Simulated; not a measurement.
# A decomposition energy, worked out: Ga5Sb3As2

Computed with DFT PBE, scalar-relativistic, plane waves, PAW. All cells share a 420 eV cutoff and Γ-centred k meshes spaced at most about 0.3 Å⁻¹ (about 0.25 or finer for metals, 2π included). No spin polarisation.

The zero of energy is the elements' standard structures at the same level; no fitted shifts are applied.

Temperature and zero-point effects are left out. Spin–orbit coupling, which can matter for Sb, is left out. The reference form of As is held partly by dispersion forces, which this level lacks.

A trial structure of Ga5Sb3As2 (reached from: Sb and As ordered on zinc blende sites; relaxed: space group R3m (No. 160), a = 4.269 Å, c = 52.233 Å) has a formation energy of -0.210 eV/atom. At its composition the lowest mixture among the elements and 8 reference phases computed alike (others may be missing) consists of these:

```json
{"phase": "GaAs (F-43m)", "source": "COD", "ΔE_f (eV/atom)": "-0.352"}
{"phase": "GaSb (F-43m)", "source": "COD", "ΔE_f (eV/atom)": "-0.166"}
```

Question: Write the balanced decomposition and find its energy per atom, per formula unit and per mole of formula units.

Answer: Balancing Ga, Sb and As gives Ga5Sb3As2 → 2 GaAs + 3 GaSb. The left side holds 10 atoms, and the products take 4/10 (GaAs) and 6/10 (GaSb) of them. The mixture therefore lies at 4/10 × (-0.352) + 6/10 × (-0.166) = -0.240 eV/atom. The reaction energy is -0.240 − (-0.210) = -0.030 eV/atom. Times 10 atoms that is -0.300 eV per Ga5Sb3As2, and times 96.485 it is -29 kJ per mole of Ga5Sb3As2. Decomposition is downhill, so the trial structure is unstable against this mixture.
